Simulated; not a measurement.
Input and steps of a relaxation of cell and atoms on InP in the borrowed TlCl type (No. 63) (a PAW code, PBEsol). It starts from a supercell of the PBEsol minimum, slightly strained and with each coordinate displaced at random by about 0.06 Å.

```yaml
crystal:
  lattice:
    - [1.8919751563, -5.9615011876, -0.0042077845]
    - [1.9105077753, 5.9673545781, -0.0092648719]
    - [-0.0273445722, -0.0032418211, 7.5999335257]
  atoms:
    - { symbol: In, position: [0.3555736577, 0.6521882259, 0.3720583251] }
    - { symbol: In, position: [0.6868174857, 0.3759193653, 0.1227280642] }
    - { symbol: P, position: [0.9060689214, 0.1376524339, 0.1377453441] }
    - { symbol: P, position: [0.1023193234, 0.8599570144, 0.3699964134] }
    - { symbol: In, position: [0.3681778249, 0.6630556496, 0.8679429379] }
    - { symbol: In, position: [0.6403858743, 0.3554944495, 0.6282272536] }
    - { symbol: P, position: [0.868984947, 0.1169243662, 0.6192403036] }
    - { symbol: P, position: [0.101077889, 0.8793780291, 0.8712360067] }
kpoints:
  mp_grid: { grid: [6, 6, 2] }
hamiltonian:
  xc: pbesol
scf:
  occupations: { method: fermi_dirac, width: 0.05 }
relax:
  f_tol: 0.01
  cell: {}
  max_steps: 120
```

The trajectory has 16 recorded frames, each with positions in Å and forces in eV/Å. The last, and any step after a large change of cell, is solved on a basis re-selected at its cell; pressure is positive in compression.

Step 1: energy 0.0 meV/atom from step 1, largest force component 0.668 eV/Å, pressure -1.10 GPa
```xyz
8
Lattice="1.8920 -5.9615 -0.0042 1.9105 5.9674 -0.0093 -0.0273 -0.0032 7.5999" Properties=species:S:1:pos:R:3:forces:R:3 pbc="T T T"
In    1.9086    1.7709    2.8201    0.1845    0.2625    0.2507
In    2.0143   -1.8516    0.9264   -0.6641   -0.0813   -0.1604
P     1.9735   -4.5806    1.0418   -0.0353   -0.0861   -0.6680
P     1.8264    4.5205    2.8035    0.4167    0.1022    0.2844
In    1.9396    1.7590    6.5886   -0.1635    0.2010    0.2855
In    1.8736   -1.6983    4.7685   -0.0731   -0.2778   -0.2893
P     1.8505   -4.4847    4.7014    0.0033    0.0107    0.1562
P     1.8475    4.6422    6.6128    0.3316   -0.1311    0.1408
```

Step 2: energy -18.6 meV/atom from step 1, largest force component 0.318 eV/Å, pressure +2.84 GPa
```xyz
8
Lattice="1.7124 -5.8507 -0.0494 1.9326 5.9209 0.0490 0.0000 0.0622 7.6052" Properties=species:S:1:pos:R:3:forces:R:3 pbc="T T T"
In    1.8993    1.8924    2.8653   -0.0460   -0.1923    0.1055
In    1.7869   -1.7888    0.9077   -0.0083    0.1947   -0.0706
P     1.8456   -4.5077    0.9043    0.0166   -0.2538    0.3181
P     1.8760    4.6093    2.8231   -0.0576    0.1862    0.0632
In    1.8732    1.9255    6.7198    0.1302   -0.0981   -0.2907
In    1.8054   -1.7378    4.6870   -0.0912    0.1896    0.1067
P     1.7196   -4.4170    4.7678    0.1254   -0.2560   -0.1183
P     1.9026    4.6211    6.6627   -0.0691    0.2297   -0.1140
```

Step 3: energy -47.2 meV/atom from step 1, largest force component 0.182 eV/Å, pressure +0.12 GPa
```xyz
8
Lattice="1.5381 -5.8045 -0.1049 2.1879 6.0114 0.1025 -0.0050 0.1307 7.5869" Properties=species:S:1:pos:R:3:forces:R:3 pbc="T T T"
In    2.1151    1.9713    2.9165   -0.0009   -0.1782   -0.0247
In    1.6383   -1.6797    0.8565    0.0089    0.1823    0.0129
P     1.8773   -4.4344    0.9090    0.0209   -0.0343    0.0923
P     1.9196    4.7175    2.8483   -0.0182   -0.0085   -0.0192
In    2.1059    2.0518    6.7077    0.0415   -0.1582   -0.0048
In    1.6491   -1.6274    4.6509   -0.0514    0.1701   -0.0093
P     1.7702   -4.3671    4.7252    0.0328    0.0470   -0.0032
P     1.9421    4.7901    6.6429   -0.0337   -0.0202   -0.0441
```

Step 4: energy -89.0 meV/atom from step 1, largest force component 0.225 eV/Å, pressure -0.68 GPa
```xyz
8
Lattice="1.2866 -5.6507 -0.1550 2.4710 6.0278 0.1453 -0.0199 0.1887 7.6275" Properties=species:S:1:pos:R:3:forces:R:3 pbc="T T T"
In    2.2387    1.9957    2.9569    0.1463   -0.2073   -0.0004
In    1.5311   -1.5014    0.8293   -0.0844    0.2250   -0.0065
P     1.7619   -4.2774    0.9013   -0.0148    0.0915   -0.0183
P     2.0629    4.7544    2.8814   -0.0572   -0.1109    0.0160
In    2.2314    2.1108    6.7666    0.1405   -0.2172    0.0310
In    1.5305   -1.4215    4.6442   -0.1352    0.2054   -0.0316
P     1.6583   -4.1745    4.7250    0.1169    0.1249   -0.0378
P     2.0742    4.8532    6.6855   -0.1122   -0.1113    0.0476
```

Step 5: energy -141.9 meV/atom from step 1, largest force component 0.279 eV/Å, pressure -2.03 GPa
```xyz
8
Lattice="1.0844 -5.4654 -0.1012 2.7646 6.0004 0.0933 -0.0167 0.1202 7.7119" Properties=species:S:1:pos:R:3:forces:R:3 pbc="T T T"
In    2.4280    1.8781    2.9758    0.2389   -0.0504   -0.1732
In    1.4382   -1.2554    0.8617   -0.1674    0.0635    0.1023
P     1.6735   -4.0268    0.9485   -0.0506    0.1659   -0.2099
P     2.2131    4.6411    2.9203    0.0381   -0.1758    0.0125
In    2.4276    1.9918    6.7767    0.1480   -0.1403    0.2020
In    1.4331   -1.2486    4.7410   -0.1781    0.1011   -0.0900
P     1.6496   -4.0191    4.7687   -0.0393    0.2787    0.0209
P     2.2100    4.7412    6.7408    0.0104   -0.2428    0.1354
```

Step 6: energy -158.1 meV/atom from step 1, largest force component 0.440 eV/Å, pressure -0.11 GPa
```xyz
8
Lattice="0.9009 -5.2532 -0.0136 2.9851 5.9169 0.0111 -0.0059 0.0113 7.7857" Properties=species:S:1:pos:R:3:forces:R:3 pbc="T T T"
In    2.6005    1.7685    2.9428    0.1450    0.3889   -0.1972
In    1.3052   -1.0757    0.9350   -0.0536   -0.3763    0.1009
P     1.5985   -3.7913    0.9606   -0.2107    0.3711    0.0108
P     2.3156    4.4839    2.9452    0.2195   -0.3936   -0.1733
In    2.5941    1.8247    6.7972    0.1317    0.1518    0.0660
In    1.3144   -1.1076    4.8359   -0.1195   -0.3389    0.0582
P     1.6425   -3.8155    4.8244   -0.3116    0.4403    0.1586
P     2.2974    4.4986    6.8078    0.1993   -0.2434   -0.0240
```

Step 7: energy -171.8 meV/atom from step 1, largest force component 0.071 eV/Å, pressure +0.10 GPa
```xyz
8
Lattice="0.9302 -5.3454 0.0001 2.8993 5.9727 -0.0010 -0.0026 -0.0050 7.7100" Properties=species:S:1:pos:R:3:forces:R:3 pbc="T T T"
In    2.6133    1.7936    2.8871    0.0376    0.0329    0.0054
In    1.2480   -1.1511    0.9435   -0.0184   -0.0297    0.0063
P     1.6234   -3.8419    0.9621   -0.0269   -0.0381   -0.0119
P     2.2407    4.4828    2.8763    0.0169    0.0490   -0.0159
In    2.6129    1.7985    6.7455    0.0347    0.0041   -0.0167
In    1.2458   -1.1505    4.7945   -0.0205   -0.0281    0.0330
P     1.6390   -3.8365    4.8153   -0.0507   -0.0608   -0.0057
P     2.2295    4.4793    6.7284    0.0274    0.0707    0.0055
```

Step 8 (rejected): energy -168.3 meV/atom from step 1, largest force component 0.200 eV/Å, pressure +0.10 GPa
```xyz
8
Lattice="0.9183 -5.3386 -0.0012 2.9092 5.9728 0.0050 0.0069 -0.0004 7.7174" Properties=species:S:1:pos:R:3:forces:R:3 pbc="T T T"
In    2.5940    1.8092    2.8159    0.0038    0.0043   -0.0306
In    1.2730   -1.1548    1.0259   -0.0018   -0.0026    0.0289
P     1.5881   -3.8484    0.8719    0.0353    0.0085    0.1918
P     2.2796    4.5031    2.9695   -0.0372   -0.0085   -0.1900
In    2.5977    1.8109    6.6742    0.0021   -0.0013   -0.0269
In    1.2762   -1.1545    4.8842   -0.0010   -0.0036    0.0311
P     1.5926   -3.8483    4.7298    0.0333    0.0091    0.1958
P     2.2816    4.5034    6.8300   -0.0345   -0.0059   -0.2001
```

Step 9 (rejected): energy -171.3 meV/atom from step 1, largest force component 0.051 eV/Å, pressure +0.28 GPa
```xyz
8
Lattice="0.8893 -5.3615 -0.0307 2.9307 6.0118 0.0303 -0.0017 0.0343 7.6902" Properties=species:S:1:pos:R:3:forces:R:3 pbc="T T T"
In    2.6355    1.8694    2.8786    0.0241   -0.0493    0.0211
In    1.2149   -1.1773    0.9443   -0.0009    0.0362   -0.0142
P     1.6247   -3.8622    0.9273   -0.0344    0.0385    0.0023
P     2.2378    4.5508    2.8956    0.0119   -0.0297    0.0036
In    2.6390    1.8816    6.7267    0.0099   -0.0509   -0.0023
In    1.2121   -1.1572    4.7879    0.0077    0.0391   -0.0016
P     1.6191   -3.8410    4.7769   -0.0270    0.0225   -0.0252
P     2.2351    4.5602    6.7388    0.0087   -0.0064    0.0164
```

Step 10: energy -172.2 meV/atom from step 1, largest force component 0.018 eV/Å, pressure -0.02 GPa
```xyz
8
Lattice="0.9235 -5.3523 -0.0012 2.9080 5.9846 0.0012 -0.0008 -0.0029 7.7048" Properties=species:S:1:pos:R:3:forces:R:3 pbc="T T T"
In    2.6140    1.8088    2.8753   -0.0005    0.0119    0.0008
In    1.2532   -1.1587    0.9555    0.0034   -0.0093    0.0034
P     1.6105   -3.8533    0.9480    0.0108   -0.0064    0.0112
P     2.2570    4.5034    2.8850   -0.0129    0.0101   -0.0185
In    2.6130    1.8108    6.7283    0.0015    0.0022   -0.0051
In    1.2526   -1.1586    4.8070    0.0033   -0.0102    0.0102
P     1.6157   -3.8522    4.7999   -0.0004   -0.0130    0.0131
P     2.2524    4.5026    6.7370   -0.0052    0.0147   -0.0150
```

Step 11 (rejected): energy -172.1 meV/atom from step 1, largest force component 0.046 eV/Å, pressure 0.00 GPa
```xyz
8
Lattice="0.9191 -5.3555 -0.0011 2.9082 5.9892 0.0009 -0.0012 -0.0031 7.7073" Properties=species:S:1:pos:R:3:forces:R:3 pbc="T T T"
In    2.6199    1.8174    2.8941    0.0017    0.0015    0.0070
In    1.2432   -1.1640    0.9384   -0.0021   -0.0003   -0.0069
P     1.6194   -3.8555    0.9691   -0.0084   -0.0012   -0.0457
P     2.2435    4.5092    2.8634    0.0085   -0.0003    0.0460
In    2.6194    1.8165    6.7475    0.0014   -0.0005    0.0091
In    1.2423   -1.1658    4.7922   -0.0008   -0.0011   -0.0083
P     1.6193   -3.8575    4.8225   -0.0093    0.0012   -0.0440
P     2.2426    4.5078    6.7176    0.0089    0.0007    0.0429
```

Step 12: energy -172.3 meV/atom from step 1, largest force component 0.003 eV/Å, pressure +0.02 GPa
```xyz
8
Lattice="0.9179 -5.3552 -0.0011 2.9073 5.9889 0.0013 -0.0004 -0.0028 7.7104" Properties=species:S:1:pos:R:3:forces:R:3 pbc="T T T"
In    2.6144    1.8170    2.8817   -0.0006   -0.0004    0.0002
In    1.2468   -1.1632    0.9527    0.0015    0.0005    0.0003
P     1.6122   -3.8562    0.9531    0.0015   -0.0005   -0.0015
P     2.2495    4.5101    2.8817   -0.0026   -0.0001    0.0004
In    2.6143    1.8157    6.7367   -0.0007   -0.0018    0.0011
In    1.2466   -1.1645    4.8079    0.0017    0.0001    0.0002
P     1.6127   -3.8575    4.8082    0.0003   -0.0003   -0.0017
P     2.2483    4.5081    6.7368   -0.0011    0.0026    0.0009
```

Step 13: energy -174.0 meV/atom from step 1, largest force component 0.003 eV/Å, pressure +0.15 GPa
```xyz
8
Lattice="0.9179 -5.3552 -0.0011 2.9073 5.9889 0.0013 -0.0004 -0.0028 7.7104" Properties=species:S:1:pos:R:3:forces:R:3 pbc="T T T"
In    2.6144    1.8170    2.8817   -0.0007   -0.0002    0.0002
In    1.2468   -1.1632    0.9527    0.0016    0.0003    0.0003
P     1.6122   -3.8562    0.9531    0.0015   -0.0003   -0.0015
P     2.2495    4.5101    2.8817   -0.0026   -0.0003    0.0004
In    2.6143    1.8157    6.7367   -0.0007   -0.0016    0.0011
In    1.2466   -1.1645    4.8079    0.0017   -0.0001    0.0002
P     1.6127   -3.8575    4.8082    0.0003   -0.0001   -0.0017
P     2.2483    4.5081    6.7368   -0.0011    0.0024    0.0009
```

Step 14: energy -174.1 meV/atom from step 1, largest force component 0.008 eV/Å, pressure -0.07 GPa
```xyz
8
Lattice="0.9034 -5.3614 -0.0009 2.9299 6.0070 0.0012 -0.0002 -0.0031 7.7054" Properties=species:S:1:pos:R:3:forces:R:3 pbc="T T T"
In    2.6243    1.8266    2.8787    0.0003   -0.0033   -0.0002
In    1.2453   -1.1615    0.9535    0.0000    0.0036   -0.0004
P     1.6035   -3.8570    0.9513    0.0002   -0.0067    0.0021
P     2.2666    4.5222    2.8810   -0.0012    0.0079   -0.0030
In    2.6241    1.8256    6.7315    0.0005   -0.0040   -0.0007
In    1.2453   -1.1627    4.8059   -0.0007    0.0032    0.0016
P     1.6028   -3.8583    4.8038    0.0014   -0.0076    0.0031
P     2.2661    4.5211    6.7336   -0.0004    0.0069   -0.0024
```

Step 15: energy -174.1 meV/atom from step 1, largest force component 0.006 eV/Å, pressure -0.01 GPa
```xyz
8
Lattice="0.9033 -5.3587 -0.0015 2.9338 6.0056 0.0018 -0.0004 -0.0024 7.6955" Properties=species:S:1:pos:R:3:forces:R:3 pbc="T T T"
In    2.6234    1.8270    2.8769   -0.0014    0.0011    0.0005
In    1.2498   -1.1591    0.9503    0.0013   -0.0001   -0.0005
P     1.5997   -3.8555    0.9516    0.0061   -0.0009   -0.0030
P     2.2734    4.5240    2.8756   -0.0052   -0.0039    0.0027
In    2.6233    1.8250    6.7246   -0.0013    0.0001    0.0004
In    1.2498   -1.1609    4.7980    0.0011   -0.0010   -0.0004
P     1.5996   -3.8578    4.7993    0.0055    0.0032   -0.0028
P     2.2735    4.5214    6.7234   -0.0062    0.0014    0.0029
```

Step 16: energy -174.1 meV/atom from step 1, largest force component 0.006 eV/Å, pressure -0.01 GPa
```xyz
8
Lattice="0.9033 -5.3587 -0.0015 2.9338 6.0056 0.0018 -0.0004 -0.0024 7.6955" Properties=species:S:1:pos:R:3:forces:R:3 pbc="T T T"
In    2.6234    1.8270    2.8769   -0.0014    0.0011    0.0005
In    1.2498   -1.1591    0.9503    0.0013   -0.0001   -0.0005
P     1.5997   -3.8555    0.9516    0.0061   -0.0009   -0.0030
P     2.2734    4.5240    2.8756   -0.0052   -0.0039    0.0027
In    2.6233    1.8250    6.7246   -0.0013    0.0001    0.0004
In    1.2498   -1.1609    4.7980    0.0011   -0.0010   -0.0004
P     1.5996   -3.8578    4.7993    0.0055    0.0032   -0.0028
P     2.2735    4.5214    6.7234   -0.0062    0.0014    0.0029
```

The walk took 14 steps and changed the volume by -5.6 %. The last SCF, on a fresh basis, lies 174 meV an atom below the first. At the end: it is orthorhombic, Pmmn (No. 59); a = 3.848 Å, b = 5.434 Å, c = 3.891 Å in the conventional setting, 20.34 Å³ an atom. In is surrounded by 6 P at 2.72–2.74 Å; P is surrounded by 6 In at 2.72–2.74 Å.

Command: `dft run input.yaml --threads 2 --pin off --max-ram 2211MiB --backend cpu --events-out ev --progress --plain --runs-dir out`. Wall time 3.4 min on 2 threads of Arm Neoverse V1, on a shared host, load about 0.7 per core; peak host memory 0.58 GiB.

Spin-unpolarised throughout. Whether this structure exists isn't addressed.

Overlapping bands make a metal at that level, for which these meshes are coarse; small forces, stresses and energy differences are uncertain. A small overlap in a semilocal functional can be an artefact that a hybrid or GW lifts.
